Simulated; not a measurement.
Theory: DFT PBE, scalar-relativistic, plane waves, PAW. All cells share a 420 eV cutoff and Γ-centred k meshes spaced about 0.3 Å⁻¹ or finer (0.25 for metals, 2π included). No spin polarisation in the final relaxations.

Temperature and zero-point effects are left out. All come from trial cells, and lower structures may exist.

**Question.** Order these relaxed structures of BeZn3Se4 by energy, lowest first, with the energy over the lowest of them.
A. Space group P-43m (No. 215), cubic, a = 5.835 Å. Be is surrounded by 4 Se at 2.35 Å and 6 Zn at 2.92 Å; Zn has 4 Se at 2.47 Å and 2 Be at 2.92 Å; Se is surrounded by 1 Be at 2.35 Å and 3 Zn at 2.47 Å.
B. Space group P-4m2 (No. 115), tetragonal, a = 3.941 Å, c = 11.285 Å. Around Be lie 4 Se at 2.31 Å; Zn on a site of symmetry 2mm has 4 Se at 2.46–2.47 Å; Zn on a site of symmetry -4m2 is surrounded by 4 Se at 2.46 Å; around Se on its first site lie 2 Be at 2.31 Å and 2 Zn at 2.47 Å; 1 more site not described.
C. Space group I-42m (No. 121), tetragonal, a = 5.595 Å, c = 11.155 Å. Around Be lie 4 Se at 2.26 Å; Zn on a site of symmetry -4 is surrounded by 4 Se at 2.47 Å; Zn on a site of symmetry -42m is surrounded by 4 Se at 2.49 Å; around Se lie 1 Be at 2.26 Å and 3 Zn at 2.47–2.49 Å.

**Answer.** C (0 meV/atom), B (13 meV/atom), A (108 meV/atom). Forms: C Be and Zn ordered on zinc blende sites, I-42m; B Be and Zn ordered on zinc blende sites, P-4m2; A P-43m. Counting Se atoms around Be and Zn (those within 1.25 times the shortest such distance or 1.15 times the sum of covalent radii): C has Be 4, Zn 4; B has Be 4, Zn 4; A has Be 4, Zn 4.

With atoms moved at random, I-42m came back. Without a clear test, and held by symmetry: P-4m2 and P-43m. Some structure types and database cells were kept out of the candidates from the start, so a known form may be missing.

Timing: 6 of the runs behind this (PBE cell relaxation; inputs of 8 atoms) took 20 s to 4.1 min of wall time each (median 52 s), on one thread of Intel Xeon at 2.7 GHz. Launch command: `dft run input.yaml --threads 1 --pin off --max-ram 2560MiB --backend cpu --events-out ev --progress --plain --runs-dir out`. The hosts were shared, so the times are rough. The program was a development build.
